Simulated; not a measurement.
Molecular dynamics on a 1×1×1 supercell (4 atoms) of BaCaSe2 (ordering on rocksalt), relaxed with r2SCAN. Forces come from PBEsol in a PAW code: Langevin thermostat and barostat (NPT), 1000 K, steps of 1 fs. Classical nuclei, no spin polarisation; a few dozen steps show the first response, not equilibrium. The structure comes from a prototype and may be hypothetical.

```yaml
crystal:
  lattice:
    - [2.2207756299, 1.2821654077, 7.2963255839]
    - [-2.2207756299, 1.2821654077, 7.2963255839]
    - [0.0, -2.5643308154, 7.2963255839]
  atoms:
    - { symbol: Ca, position: [1.0, 0.0, 0.0] }
    - { symbol: Ba, position: [0.5, 0.5, 0.5] }
    - { symbol: Se, position: [0.2587972488, 0.2587972488, 0.2587972488] }
    - { symbol: Se, position: [0.7412027512, 0.7412027512, 0.7412027512] }
kpoints:
  mp_grid: { grid: [4, 4, 4] }
hamiltonian:
  xc: pbesol
scf:
  occupations: { method: fermi_dirac, width: 0.086 }
md:
  ensemble: npt_langevin
  temperature: 1000
  timestep: 1.0
  n_steps: 20
  initial_velocities: maxwell_boltzmann
  seed: 4286
```

Run as `dft run input.yaml --threads 4 --pin off --max-ram 3686MiB --backend cpu --events-out ev --progress --plain --runs-dir out`.

Problem. What wall time did it need on 4 threads of Arm Neoverse V1, on a shared host, load about 0.5 per core, and what peak of host memory did it reach?

Solution. About 73 s, with a peak of 0.56 GiB.

```csv
step,t (fs),T (K),free energy F from step 0 (meV/atom),kinetic energy (meV/atom),pressure (GPa),volume (Å³/atom),largest force (eV/Å)
0,0,750,0.0,96.9,-1.31,31.16,0.04
1,1,700,0.0,90.5,-1.33,31.16,0.06
2,2,740,0.2,95.7,-1.31,31.16,0.07
3,3,706,0.5,91.3,-1.32,31.16,0.11
4,4,762,0.8,98.5,-1.28,31.15,0.15
5,5,732,1.2,94.6,-1.27,31.15,0.19
6,6,679,1.8,87.8,-1.28,31.14,0.23
7,7,688,2.5,89.0,-1.25,31.13,0.27
8,8,739,3.3,95.5,-1.20,31.12,0.32
9,9,802,4.3,103.6,-1.14,31.10,0.37
10,10,851,5.5,110.1,-1.06,31.07,0.43
11,11,814,6.7,105.2,-0.99,31.02,0.49
12,12,758,7.9,98.0,-0.90,30.95,0.55
13,13,662,9.2,85.6,-0.84,30.88,0.60
14,14,765,10.8,98.9,-0.70,30.83,0.65
15,15,741,12.5,95.8,-0.60,30.77,0.71
16,16,838,14.5,108.3,-0.42,30.69,0.77
17,17,765,16.8,98.9,-0.30,30.60,0.83
18,18,811,19.5,104.9,-0.12,30.51,0.89
19,19,940,22.5,121.5,0.14,30.40,0.96
20,20,1098,26.2,141.9,0.43,30.28,1.04
```

The temperature starts at 750 K, is lowest at step 13 (662 K, 13 fs) and ends at 1098 K. The first value is 3/4 of the setting, since velocities are drawn without the motion of the centre of mass and T is counted over all atoms.

Positions (Å) and forces (eV/Å) at step 20:
```
cell (Å): 2.200 1.270 7.227; -2.200 1.270 7.227; 0.000 -2.540 7.227
Ca   2.188   1.230   7.384     0.139  -0.086  -1.028
Ba  -0.006   0.020  10.810    -0.026  -0.204   0.564
Se  -0.071  -0.017   5.563     0.196  -0.007   0.215
Se   0.062  -0.090  16.034    -0.309   0.298   0.249
```
